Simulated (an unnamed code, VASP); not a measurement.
# MnS in VASP and in the unnamed code

File INCAR:

```
  PREC = Accurate
  ENCUT = 520
  EDIFF = 1E-6
  ISMEAR = -1
  SIGMA = 0.0759
  LREAL = F
  LASPH = T
  NELM = 150
  ALGO = Fast
  ISIF = 2
  LWAVE = F
  LCHARG = F
  ISPIN = 2
  MAGMOM = 5 0
  LORBIT = 11
  LMAXMIX = 4
  NBANDS = 20
```

KPOINTS

```
Automatic mesh
0
Gamma
  8 8 8
```

Contents of POSCAR:

```
MnS
1.0
    0.0000000000      2.6536852900      2.6536852900
    2.6536852900      0.0000000000      2.6536852900
    2.6536852900      2.6536852900      0.0000000000
Mn S
1 1
Direct
    0.0000000000      0.0000000000      0.0000000000
    0.5000000000      0.5000000000      0.5000000000
```

Input for the unnamed code:

```yaml
crystal:
  lattice:
    - [0.0, 2.65368529, 2.65368529]
    - [2.65368529, 0.0, 2.65368529]
    - [2.65368529, 2.65368529, 0.0]
  atoms:
    - { symbol: Mn, position: [0.0, 0.0, 0.0], spin: 5.0 }
    - { symbol: S, position: [0.5, 0.5, 0.5] }
kpoints:
  mp_grid: { grid: [8, 8, 8], shift: [0, 0, 0] }
  band_path:
    path:
      - [0.0, 0.0, 0.0]
      - [0.5, 0.0, 0.5]
      - [0.625, 0.25, 0.625]
      - [0.375, 0.375, 0.75]
      - [0.0, 0.0, 0.0]
      - [0.5, 0.5, 0.5]
      - [0.5, 0.25, 0.75]
      - [0.5, 0.0, 0.5]
    npoints: 8
magnetization:
  spin_polarized: true
scf:
  occupations: { method: fermi_dirac, width: 0.0759 }
  lower_state_search: "off"
  max_iter: 200
hamiltonian:
  pseudopotentials: { kind: paw }
  xc: lda
basis:
  ecutwfc: 420
  fft_grid_basis: typed
output:
  forces: true
  stress: true
  eigenvalues: true
  bader: true
  populations: true
  elf: true
  write_potential: true
  volumetric_format: npy
  dos:
    e_range: [-12, 8]
    de: 0.05
    projected: { site_lists: { Mn: [Mn], S: [S] } }
checkpoint:
  read: saved_state
```

The cell was built by a generator and needn't be a form met in nature.

Alike in both runs: task single point; functional LDA; k mesh 8 × 8 × 8; occupations fermi-dirac, width 0.0759 eV; collinear spin.

```csv
,VASP,unnamed code
version,VASP 6.6.1,unnamed code
potentials or method,"VASP PAW LDA potentials, release 64 (Mn_pv, S)",PAW plane waves
plane-wave cutoff (eV),520,420
valence electrons in the cell,19,21
```

|  | VASP | unnamed code | unnamed code less VASP |
| --- | --- | --- | --- |
| pressure (GPa) | -13.7 | -13.3 | +0.45 |
| net moment per atom (μB) | 2.33 | 2.35 | +0.019 |
| size of the moment on the site where the two differ most (μB) | 0.10 | 0.15 | +0.044 |

Site moments also hang on the region over which each program counts them. The two sets of potentials don't hold the same shells in valence. The unnamed code warned: «stability_check_not_made».

Caveats: a cell with one magnetic atom can't hold antiferromagnetic order, which such compounds often take; semilocal functionals often make such compounds metallic where correlation or magnetic order opens a gap, which also shifts bond lengths. With open d or f shells a metallic result of LDA can be an artefact of self-interaction; +U or a hybrid may open a gap.
